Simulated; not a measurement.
An input:

```yaml
crystal:
  lattice:
    - [5.1382604225, 0.0, 0.0]
    - [0.0, 5.1382604225, 0.0]
    - [0.0, 0.0, 5.1382604225]
  atoms:
    - { symbol: Au, position: [0.0, 0.0, 0.0] }
    - { symbol: Au, position: [0.5, 0.5, 0.5] }
    - { symbol: Au, position: [0.25, 0.0, 0.5] }
    - { symbol: Au, position: [0.75, 0.0, 0.5] }
    - { symbol: Au, position: [0.5, 0.25, 0.0] }
    - { symbol: Au, position: [0.5, 0.75, 0.0] }
    - { symbol: Au, position: [0.0, 0.5, 0.25] }
    - { symbol: Au, position: [0.0, 0.5, 0.75] }
hamiltonian:
  xc: blyp
  pseudopotentials:
    kind: paw
    paw:
      Au: "pseudopotentials/Au.paw"
basis:
  ecutwfc: 420
  fft_grid_basis: typed
kpoints:
  mp_grid: { grid: [5, 5, 5], shift: [0, 0, 0] }
magnetization:
  spin_polarized: false
scf:
  occupations: { method: fermi_dirac, width: 0.1 }
relax:
  max_steps: 60
  f_tol: 0.01
  cell: {}
output:
  write_density: true
  write_potential: true
  elf: true
  volumetric_format: npy
```

Output

```
Engine: dft, aarch64-unknown-linux-gnu
Pseudopotentials: kind: paw
Pseudopotential: Au, paw, valence charge 19, recommended cutoff 420 eV (normal) 
Functional definition: BLYP
  parameter beta = 0.0042
  parameter a = 0.04918
  parameter b = 0.132
  parameter c = 0.2533
  parameter d = 0.349
  exchange = b88_x(beta = beta)
  correlation = lyp_c(a = a, b = b, c = c, d = d)
Crystal: 8 atoms, lattice volume = 135.659 Å³
Basis set: ecut = 420 eV, 2601 PW (Γ), exchange–correlation on 72×72×72 points (8 copies of the dense FFT grid, shifted against one another)
Bands: 92, of which v1, the nominal top of the filled ones, is band 76 counted from 1 (75 counted from 0)
Symmetry: 48 space group operations
Space group: Pm-3n (ITA 223), of the structure as read, at distance tolerance 5.1e-5 Å
k-points: 10 of 125
Non-local potential: Au, projectors of the file, l = 0: 3, l = 1: 2, l = 2: 2, l = 3: 1
PAW form: soft (Blöchl's): semilocal exchange-correlation on the pseudo side does not see the compensation charge
PAW frozen core: Au, regenerated for the run's functional, and the local potential with it (the file was generated under x = pbe(κ = 0.804, μ = 0.2195149727645171), c = pbe(β = 0.06672455060314922))
PAW one-centre angular grid: Au, 590 points (default); XC on 64 Gauss nodes
Initial density: superposition of atomic densities (neutral atoms: chi_scale 0, normalization atom), corrected by the library's trained network
Initial wavefunctions: pseudopotential atomic-orbital guess
Functional: x = b88, c = lyp
SCF iter   1: F=—  HF=-105405.724157 eV  |F-HF|=—  |Δ(HF+E_count)|=         —  Δρ=8.74e-3  dr2=1.13e-1  ethr=1.77e-3  ⟨swp⟩=5.2  Hψ=2854  notcnv=0  defer=32
SCF iter   2: F=—  HF=-105405.705762 eV  |F-HF|=—  |Δ(HF+E_count)|=   1.84e-2  Δρ=4.27e-3  dr2=2.24e-2  ethr=7.40e-5  ⟨swp⟩=2.7  Hψ=1476  notcnv=0  defer=47
SCF iter   3: F=—  HF=-105405.702619 eV  |F-HF|=—  |Δ(HF+E_count)|=   3.14e-3  Δρ=1.29e-3  dr2=1.51e-3  ethr=1.47e-5  ⟨swp⟩=2.1  Hψ=1149  notcnv=0  defer=47
SCF iter   4: F=—  HF=-105405.702988 eV  |F-HF|=—  |Δ(HF+E_count)|=   3.68e-4  Δρ=2.11e-4  dr2=3.59e-5  ethr=9.93e-7  ⟨swp⟩=2.0  Hψ=1296  notcnv=0  defer=47
SCF iter   5: F=—  HF=-105405.703144 eV  |F-HF|=—  |Δ(HF+E_count)|=   1.56e-4  Δρ=4.28e-5  dr2=2.10e-6  ethr=2.36e-8  ⟨swp⟩=2.0  Hψ=1617  notcnv=0  defer=47
...
  k-point 1: bands = ["-88.0649", "-88.0645", "-88.0465", "-88.0462", "-88.0453", "-88.0374", "-88.0365", "-88.0365", "-39.6363", "-39.6318", "-39.6106", "-39.4827", "-39.4827", "-39.4765", "-39.4742", "-39.4742", "-39.4687", "-39.4270", "-39.4063", "-39.4063", "-39.4049", "-39.4040", "-39.4040", "-39.3950", "-39.3940", "-39.3939", "-39.3939", "-39.3898", "-39.3878", "-39.3878", "-39.3866", "-39.3866", "8.9176", "10.5716", "10.8255", "11.2723", "11.6102", "11.8367", "11.8367", "12.0314", "12.0803", "12.2422", "12.2422", "12.3870", "12.5377", "12.5377", "12.6233", "12.6639", "12.7223", "12.7835", "12.9550", "13.1041", "13.1041", "13.4282", "13.5683", "13.6977", "13.8199", "13.8199", "13.8810", "13.8810", "13.9136", "14.2147", "14.2147", "14.2681", "14.3391", "14.3555", "14.6525", "14.8790", "14.8790", "14.9043", "14.9607", "14.9607", "15.0267", "15.5547", "17.5960", "17.6504", "17.6948", "17.6948", "19.5221", "19.8454", "20.3190", "21.3962", "21.4754", "21.4754", "22.7925", "22.7925", "23.9632", "24.7897", "24.9101", "25.8186", "26.0011", "26.0011"]
  k-point 2: bands = ["-88.0647", "-88.0646", "-88.0465", "-88.0463", "-88.0429", "-88.0399", "-88.0365", "-88.0365", "-39.6359", "-39.6339", "-39.5551", "-39.4862", "-39.4824", "-39.4824", "-39.4754", "-39.4754", "-39.4623", "-39.4574", "-39.4119", "-39.4081", "-39.4074", "-39.4074", "-39.4060", "-39.4060", "-39.3934", "-39.3919", "-39.3919", "-39.3914", "-39.3864", "-39.3864", "-39.3859", "-39.3859", "9.5830", "10.3160", "11.0203", "11.0324", "11.7295", "11.8392", "11.8895", "11.8895", "12.0834", "12.0834", "12.1667", "12.4306", "12.5080", "12.6678", "12.6678", "12.7688", "12.8265", "12.8558", "13.0919", "13.0919", "13.1997", "13.3520", "13.5001", "13.6749", "13.6749", "13.6989", "13.7687", "13.7687", "13.8770", "14.1084", "14.2227", "14.2299", "14.3976", "14.4329", "14.4329", "14.6579", "14.6579", "14.7630", "14.9793", "15.0198", "15.2807", "15.2807", "17.6929", "17.7168", "18.2009", "18.2009", "18.4875", "18.6045", "20.1046", "20.1046", "22.0561", "22.7170", "23.1194", "23.1194", "23.6892", "25.3956", "25.6852", "25.6852", "26.2674", "26.3371"]
  k-point 9: bands = ["-88.0645", "-88.0645", "-88.0431", "-88.0430", "-88.0430", "-88.0400", "-88.0400", "-88.0399", "-39.5601", "-39.5601", "-39.5590", "-39.4943", "-39.4943", "-39.4923", "-39.4614", "-39.4614", "-39.4611", "-39.4601", "-39.4571", "-39.4571", "-39.4151", "-39.4136", "-39.4018", "-39.4018", "-39.3979", "-39.3967", "-39.3967", "-39.3944", "-39.3944", "-39.3937", "-39.3924", "-39.3924", "11.1769", "11.4976", "11.4976", "11.6273", "11.6781", "11.6781", "11.7822", "11.7947", "12.1390", "12.1390", "12.2503", "12.2503", "12.3606", "12.4017", "12.4017", "12.6767", "12.6767", "12.8463", "12.8854", "12.9728", "12.9728", "13.2709", "13.4298", "13.4298", "13.7191", "13.7191", "13.9509", "14.0211", "14.1823", "14.1823", "14.2804", "14.3372", "14.3372", "14.4345", "14.4345", "14.5500", "14.7691", "14.7691", "14.7818", "14.8157", "14.8157", "15.3027", "15.3027", "15.6950", "16.2876", "16.2876", "16.5400", "17.3085", "23.5204", "23.7736", "23.7736", "24.5609", "25.2387", "25.4525", "25.4525", "26.6819", "26.6819", "27.1301", "27.1301", "27.2188"]
--- Relaxed structure (4 steps of the walk, 4 accepted, 1 SCFs on fresh bases) ---
  F+E_penalty+E_count = -105407.46669986 eV   max|allowed force component| = 2.559e-17 eV/Å   (the final SCF, on the basis selected at the relaxed cell)
  cell:  # Å, volume = 161.0396 Å³
    - [5.440568369801069, 1.4444474582904269e-33, 1.5407439555097887e-33]
    - [1.4444474582904269e-33, 5.440568369801069, 1.0271626370065257e-33]
    - [1.0271626370065257e-33, 1.0271626370065257e-33, 5.440568369801069]
  atoms:
    - { symbol: Au, position: [-4.5175007114457797e-35, -4.0903970992805955e-34, 1.605680198855542e-35] }
    - { symbol: Au, position: [0.5000000000000001, 0.5000000000000001, 0.5000000000000001] }
    - { symbol: Au, position: [0.25000000000000006, -7.677615996427432e-35, 0.5000000000000001] }
    - { symbol: Au, position: [0.7500000000000002, 1.008735641644239e-34, 0.5000000000000001] }
    - { symbol: Au, position: [0.5000000000000001, 0.25000000000000006, -9.126510552765535e-36] }
    - { symbol: Au, position: [0.5000000000000001, 0.7500000000000002, -9.126510552765557e-36] }
    - { symbol: Au, position: [3.727471890200371e-36, 0.5000000000000001, 0.25000000000000006] }
    - { symbol: Au, position: [3.727471890200387e-36, 0.5000000000000001, 0.7500000000000002] }
```

Command:

```sh
dft run input.yaml --threads 4 --pin off --max-ram 8192MiB --backend cpu --events-out ev --progress --plain --runs-dir out
```

On 4 threads of Arm Neoverse V1 (shared host) this took about 12 s of wall time and 45 s of CPU time, with 0.62 GiB at the peak.
